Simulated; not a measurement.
Theory: DFT PBE, scalar-relativistic, plane waves, PAW. The screen uses 420 eV, coarse Γ-centred meshes (up to 0.6 Å⁻¹ on the start cell), Gaussian smearing of 0.2 eV, tolerances of 0.08 eV/Å and 0.8 GPa and 16 steps at most, with the symmetry of each start kept. No spin polarisation. Energies are free energies per atom, good to about 0.1 eV/atom between metallic cells, end volumes are rough, and groups of ends are read at 0.1 Å.

Two trial cells of ScW, not yet relaxed:

A.

```
Sc W
1.0
     2.96764    0.00000    0.00000
     0.00000    2.47631    0.00000
    -0.33328    0.00000    4.90505
Sc W
1 1
Direct
  0.00000 0.00000 0.50000
  0.00000 0.00000 0.00000
```

B.

```
Sc W
1.0
     3.27155    0.00000    0.00000
    -1.63577    2.83324    0.00000
     0.00000    0.00000    3.12506
Sc W
1 1
Cartesian
  1.6358 0.9444 0.0000
  0.0000 0.0000 1.5625
```

Problem. Compare their energies before and after the relaxation.

Solution. As given, A is lower by 0.40 eV/atom. Relaxed, B is lower by 0.33 eV/atom, so the order turns round. A goes from P2/m at 18.0 Å³/atom to Pmmm at 19.2 Å³/atom and gains 0.94 eV/atom. B goes from P-6m2 at 14.5 Å³/atom to P-6m2 at 18.5 Å³/atom and gains 1.67 eV/atom. The closest pair in A goes from Sc–W at 2.46 Å to Sc–Sc and W–W at 2.73 Å. The closest pair in B goes from Sc–W at 2.45 Å to Sc–Sc and W–W at 2.93 Å. At the end: counting all near atoms (those within 1.25 times the shortest distance at each site), A has Sc 8, W 8 and B has Sc 12, W 12. The lowest end among all the guesses of this search lies 0.33 eV/atom under the better of the two.

Spin–orbit coupling, which can matter for W, is left out.

Timing: of two of the runs behind this (PBE cell relaxation; inputs of 2 atoms), the shorter took 30 s of wall time and the longer 31 s, on one thread of Intel Xeon at 2.7 GHz. Launch command: `dft run input.yaml --threads 1 --pin off --max-ram 2560MiB --backend cpu --events-out ev --progress --plain --runs-dir out`. The hosts were shared, and the program was a development build.
